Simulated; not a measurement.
# TaNO at a changed volume: Quadrupolar parameters

The cell is an entry of the Crystallography Open Database (COD), relaxed with PBE at fixed cell and then changed (volume scaled by 1.01).

```
Ta N O
1.0
     5.00658    0.00000    0.00000
     0.00000    5.06678    0.00000
    -0.88803    0.00000    5.14114
Ta N O
4 4 4
Direct
  0.29376 0.04566 0.21589
  0.70624 0.54566 0.28411
  0.70624 0.95434 0.78411
  0.29376 0.45434 0.71589
  0.44285 0.75589 0.47979
  0.55715 0.25589 0.02021
  0.55715 0.24411 0.52021
  0.44285 0.74411 0.97979
  0.06210 0.32583 0.34671
  0.93790 0.82583 0.15329
  0.93790 0.67417 0.65329
  0.06210 0.17417 0.84671
```

Sites (sets of like atoms) are named by element and the number of their first atom in this list.

Computed with an electronic-structure code: DFT, PBE, plane waves and PAW (field gradients read without the response of the frozen cores, which leaves them typically 4 to 6 % off), scalar-relativistic, 420 eV cutoff, Γ-centred 4×4×4 k-points, Fermi–Dirac smearing 0.02 eV.

C_Q = eQV_zz/h, which is 24.18 MHz for Q = 1 b and V_zz = 10²¹ V/m²; η = (V_xx − V_yy)/V_zz. Directions are in the Cartesian axes of the cell vectors above, for the atom listed; none is given where the gradient is under 0.02 or η is above 0.95.

```csv
site,first atom,first shell,V_zz (10²¹ V/m²),η,"direction of V_zz (x, y, z)"
Ta,1,"3 O at 2.02–2.17 Å, 4 N at 2.06–2.17 Å",-11.90,0.78,0.26 0.96 0.13
N,5,4 Ta at 2.06–2.17 Å,1.14,0.48,0.81 0.47 -0.36
O,9,3 Ta at 2.02–2.17 Å,-3.12,0.87,0.63 0.69 -0.37
```

Without spin–orbit coupling the gradients at and beside Ta can be off by some per cent, at some sites by more.

Cost: the run behind this (12 atoms in its input) took 14 s on one thread of Intel Xeon Platinum 8375C (Ice Lake), with a peak memory of 0.52 GiB. Command: `dft run input.yaml --threads 1 --pin off --max-ram 3072MiB --backend cpu --events-out ev --progress --plain --runs-dir out`. The host was shared with other jobs. The program was a development build.
